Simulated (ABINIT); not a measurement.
The system is DyN.

```
Dy N
1.0
     3.29174    0.00000    0.00000
    -1.64587    2.85073    0.00000
     0.00000    0.00000    3.21257
Dy N
1 1
Direct
  0.00000 0.00000 0.00000
  0.66667 0.33333 0.50000
```

The cell comes from a database or a generator and needn't be the stable form of this composition.

Base run:

* Program: ABINIT 10.8.3 (patched build)
* Functional: LDA
* Potentials or basis: JTH PAW LDA v2.0
* Cutoff: 707 eV
* k mesh: 7 × 7 × 6
* Occupations: gaussian, width 0.05 eV
* Spin: collinear spin, ferromagnetic start
* Starting moments: [5.0, 0.0] μB
* Hubbard terms: Dy f U = 3 eV

Its results: band gap on the k mesh 0.03 eV, indirect (least direct gap 0.07 eV); pressure -9.8 GPa; net moment 5.01 μB per cell; site moments Dy +4.96; N +0.00 μB.

Q: The run is repeated on the same cell with these changes: hubbard terms from Dy f U = 3 eV to Dy f U = 2 eV. What comes out?

A: Band gap on the k mesh none (metal or under the smearing width); pressure -8.9 GPa; net moment 1.05 μB per cell; site moments Dy +1.23; N -0.10 μB.

Caveats: the magnetic or orbital state may not be the lowest; spin-orbit coupling is left out, which moves the levels of the heavy elements; an odd mesh through Γ misses points on the zone boundary, where band edges often lie (some runs); the moment fell far below its start of 5 μB, so a state of higher moment may lie lower in energy (some runs).

Time and hardware: of two timed runs behind this (LDA+U single point; inputs of 2 atoms), the shorter needed 2.6 min of wall time and the longer 3.5 min, on one thread of Arm Neoverse V1. Launch command: `abinit run.abi > log 2>&1`. The hosts were shared with other jobs, which can slow a run.
